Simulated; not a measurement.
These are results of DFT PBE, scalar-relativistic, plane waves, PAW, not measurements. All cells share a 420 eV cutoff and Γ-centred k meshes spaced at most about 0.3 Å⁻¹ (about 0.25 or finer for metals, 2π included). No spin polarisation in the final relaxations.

Temperature and zero-point effects are left out. All come from trial cells, and lower structures may exist.

Question: Which of these relaxed structures of Ge2Sb2S is the lowest in energy?
A.

```cif
data_structure
_symmetry_space_group_name_H-M 'P-3m1'
_symmetry_Int_Tables_number 164
_cell_length_a 3.9506
_cell_length_b 3.9506
_cell_length_c 8.7682
_cell_angle_alpha 90.000
_cell_angle_beta 90.000
_cell_angle_gamma 120.000
_cell_volume 118.51
loop_
_atom_site_label
_atom_site_type_symbol
_atom_site_symmetry_multiplicity
_atom_site_Wyckoff_symbol
_atom_site_fract_x
_atom_site_fract_y
_atom_site_fract_z
_atom_site_occupancy
Ge1 Ge 2 d 0.33333 0.66667 0.17835 1
Sb1 Sb 2 d 0.33333 0.66667 0.61958 1
S1 S 1 a 0.00000 0.00000 0.00000 1
```

B.

```cif
data_structure
_symmetry_space_group_name_H-M 'Cmmm'
_symmetry_Int_Tables_number 65
_cell_length_a 6.4185
_cell_length_b 11.7654
_cell_length_c 3.2421
_cell_angle_alpha 90.000
_cell_angle_beta 90.000
_cell_angle_gamma 90.000
_cell_volume 244.83
loop_
_atom_site_label
_atom_site_type_symbol
_atom_site_symmetry_multiplicity
_atom_site_Wyckoff_symbol
_atom_site_fract_x
_atom_site_fract_y
_atom_site_fract_z
_atom_site_occupancy
Ge1 Ge 4 g 0.78731 0.00000 0.00000 1
Sb1 Sb 4 e 0.25000 0.25000 0.00000 1
S1 S 2 c 0.50000 0.00000 0.50000 1
```

C.

```cif
data_structure
_symmetry_space_group_name_H-M 'P4/mbm'
_symmetry_Int_Tables_number 127
_cell_length_a 7.7422
_cell_length_b 7.7422
_cell_length_c 4.2424
_cell_angle_alpha 90.000
_cell_angle_beta 90.000
_cell_angle_gamma 90.000
_cell_volume 254.30
loop_
_atom_site_label
_atom_site_type_symbol
_atom_site_symmetry_multiplicity
_atom_site_Wyckoff_symbol
_atom_site_fract_x
_atom_site_fract_y
_atom_site_fract_z
_atom_site_occupancy
Ge1 Ge 4 h 0.61341 0.11341 0.50000 1
Sb1 Sb 4 g 0.21901 0.71901 0.00000 1
S1 S 2 a 0.00000 0.00000 0.00000 1
```

D.

```cif
data_structure
_symmetry_space_group_name_H-M 'P-3m1'
_symmetry_Int_Tables_number 164
_cell_length_a 3.3729
_cell_length_b 3.3729
_cell_length_c 11.7799
_cell_angle_alpha 90.000
_cell_angle_beta 90.000
_cell_angle_gamma 120.000
_cell_volume 116.06
loop_
_atom_site_label
_atom_site_type_symbol
_atom_site_symmetry_multiplicity
_atom_site_Wyckoff_symbol
_atom_site_fract_x
_atom_site_fract_y
_atom_site_fract_z
_atom_site_occupancy
Ge1 Ge 2 d 0.33333 0.66667 0.34982 1
Sb1 Sb 2 c 0.00000 0.00000 0.87060 1
S1 S 1 b 0.00000 0.00000 0.50000 1
```

Answer: A. It has space group P-3m1 (No. 164); the next, B, with space group Cmmm (No. 65), lies 18 meV/atom higher. Counting Ge or Sb atoms around S (for each partner element, those within 1.25 times its shortest distance or 1.15 times the sum of covalent radii, where it is the nearest in units of that sum or under 1.3; the shortest distance is added where it is long for a bond), the lowest has S 6 from 2.8 Å and the next has S 4. Even the lowest lies +0.14 eV/atom against the elements.

Spin–orbit coupling, which can matter for Sb, is left out. Cells relaxed within their symmetry can be saddle points. Some candidate types were left out of the draw beforehand, so a known form may be missing.

Run times: 4 of the runs behind this (PBE cell relaxation; inputs of 5 to 10 atoms) took 1.9 to 12 min of wall time each, on one thread of Arm Neoverse V2. Launch command: `dft run input.yaml --threads 1 --pin off --max-ram 2560MiB --backend cpu --events-out ev --progress --plain --runs-dir out`. The hosts were shared with other jobs. The program was a development build.
